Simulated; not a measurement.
# Is this AlCl₂F structure stable?

The cell was found from a structure generator's guess, not taken from experiment.

These are results of DFT PBE, scalar-relativistic, plane waves, PAW, not measurements. Cutoff 420 eV, Γ-centred 6×6×8 mesh (4-atom cell), Gaussian smearing of 0.02 eV, no spin polarisation.

```
Al Cl F
1.0
     4.68384    0.00000    0.00000
     0.00000    4.68384    0.00000
     0.00000    0.00000    3.64600
Al Cl F
1 2 1
Direct
  0.00000 0.00000 0.00000
  0.00000 0.50000 0.00000
  0.50000 0.00000 0.00000
  0.00000 0.00000 0.50000
```

Energies over the elements count from the elements' standard structures at the same level (Cl₂, F₂ as molecules), with no fitted energy shifts.

Question: These tests were run: energy against the elements; random kick, then relaxation without symmetry; phonons on a 2×2×2 q mesh; elastic tensor. What do they show?

Answer:

```tsv
test	result
energy against the elements	−1.995 eV/atom
random kick, then relaxation without symmetry	returns
phonons on a 2×2×2 q mesh	imaginary modes down to 93i cm⁻¹
elastic tensor	least eigenvalue 28 GPa
```

It fails one test: phonons on a 2×2×2 q mesh. So it isn't even a local minimum.

The kick test ran on a coarse mesh. The run for the phonons used a 6×6×8 k mesh. The run for the elastic tensor used a 6×6×8 k mesh.

Wall time of the runs, where recorded: PBE single point (4 atoms), 0.71 s; PBE cell relaxation (3 runs, 4 atoms), 1.5 to 6.3 s each; PBE elastic-constant run (4 atoms), 16 s; PBE phonon run, 2.7 min. They ran on one thread of AMD EPYC 9R45 (Zen 5). The times give a sense of scale, and aren't a controlled comparison. The hosts were shared, and the program was a development build.
